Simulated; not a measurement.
Method: DFT PBE, scalar-relativistic, plane waves, PAW. All cells share a 420 eV cutoff and Γ-centred k meshes spaced at most about 0.3 Å⁻¹ (about 0.25 or finer for metals, 2π included). No spin polarisation.

All energies are static (0 K, no zero-point motion).

Question: Which of these relaxed structures of Sn₂GeSe₃ is the lowest in energy?
A.

```
Sn Ge Se
1.0
     7.55329    0.00000    0.00000
    -3.77665    6.54134    0.00000
     0.00000    0.00000    3.64006
Sn Ge Se
2 1 3
Cartesian
  3.7766 2.1804 0.0000
  0.0000 4.3609 0.0000
  0.0000 0.0000 0.0000
  -1.8883 3.2707 1.8200
  3.7766 0.0000 1.8200
  1.8883 3.2707 1.8200
```

B.

```
Sn Ge Se
1.0
     4.18758    0.00000    0.00000
    -2.09379    3.62655    0.00000
     0.00000    0.00000   10.29826
Sn Ge Se
2 1 3
Direct
  0.33333 0.66667 0.82530
  0.66667 0.33333 0.17470
  0.00000 0.00000 0.50000
  0.33333 0.66667 0.34858
  0.66667 0.33333 0.65142
  0.00000 0.00000 0.00000
```

Answer: B. The other, A, lies 0.57 eV/atom higher. Forms: B P-3m1; A P6/mmm. Counting Ge or Se atoms around Sn (for each partner element, those within 1.25 times its shortest distance or 1.15 times the sum of covalent radii, where it is the nearest in units of that sum or under 1.3): B has Sn 6; A has Sn 6. Both come from invented guesses.

Ge stands nearly free of neighbours here, and without spin polarisation the energy of such atoms comes out too high. Cells relaxed within their symmetry can be saddle points. Some types were kept out of the candidates beforehand, so the set may lack a known form.
